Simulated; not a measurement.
Theory: DFT PBE, scalar-relativistic, plane waves, PAW. Cutoff 420 eV, Γ-centred meshes of about 0.25 Å⁻¹ or finer for metals and 0.3 Å⁻¹ for insulators (2π included), Gaussian smearing. No spin polarisation.

Structures of NaSi2P3, relaxed with PBE:

A.

Space group P-3m1 (No. 164). a = 3.484 Å, b = 3.484 Å, c = 9.994 Å, α = 90.00°, β = 90.00°, γ = 120.00°
```csv
atom,site,symmetry,x,y,z
Na,1a,-3m.,0.0000,0.0000,0.0000
Si,2d,3m.,0.3333,0.6667,0.6593
P,2d,3m.,0.3333,0.6667,0.2227
P,1b,-3m.,0.0000,0.0000,0.5000
```

B.

Space group I-4m2 (No. 119). a = 3.662 Å, b = 3.662 Å, c = 19.342 Å, α = 90.00°, β = 90.00°, γ = 90.00°
```
atom  site  symmetry       x       y       z
  Na    2a      -4m2  0.0000  0.0000  0.0000
  Si    4e      2mm. 0.0000  0.0000  0.3242
   P    2d      -4m2  0.5000  0.0000  0.2500
   P    4f      2mm. 0.0000  0.5000  0.1109
```

C.

Space group Immm (No. 71). a = 3.378 Å, b = 5.311 Å, c = 11.501 Å, α = 90.00°, β = 90.00°, γ = 90.00°
```csv
atom,site,symmetry,x,y,z
Na,2a,mmm,0.0000,0.0000,0.0000
Si,4i,mm2,0.0000,0.0000,0.6566
P,2d,mmm,0.0000,0.5000,0.0000
P,4j,mm2,0.0000,0.5000,0.7060
```

With PBE the energies per atom relative to A are: B −24 meV, C +143 meV.

Task: What do the differences become with r2SCAN (500 eV) at these PBE geometries?

Result: The order stays B < A < C.

```csv
cell,group,"coarse PBE screen (meV/atom, to 10)","PBE, fine mesh (meV/atom)",r2SCAN at the PBE cell (meV/atom),r2SCAN pressure (GPa),gap PBE (eV),gap r2SCAN (eV)
A,P-3m1,0,0,0,-1.1,0.00,0.00
B,I-4m2,-10,-24,-67,-1.3,0.00,0.00
C,Immm,150,143,156,-1.2,0.00,0.00
```

Energies count from A, gaps are read on the mesh, and pressure is positive in compression.

The k mesh leaves some 4 meV/atom of noise in the energy of each metallic cell. The zero gap of I-4m2 may come from the functional, which often closes small gaps. With atoms moved at random, A went lower on a coarse mesh, which no converged run confirmed. With atoms moved at random, B came back. C had no clear such test and can be a saddle point.

Wall time of the runs, where recorded: r2SCAN single point (3 runs, 6 atoms), 13 to 54 s each on one thread; PBE cell relaxation (3 runs, 6 atoms), 38 s to 2.4 min each on one thread; PBE phonon run, 9.2 min on 3 threads. They ran on Intel Xeon 6975P-C (Granite Rapids). Launch command of the longest: `dft run input.yaml --threads 3 --pin off --max-ram 7680MiB --backend cpu --events-out ev --progress --plain --runs-dir out`. The times give a sense of scale, and aren't a controlled comparison. The hosts were shared, and the program was a development build.
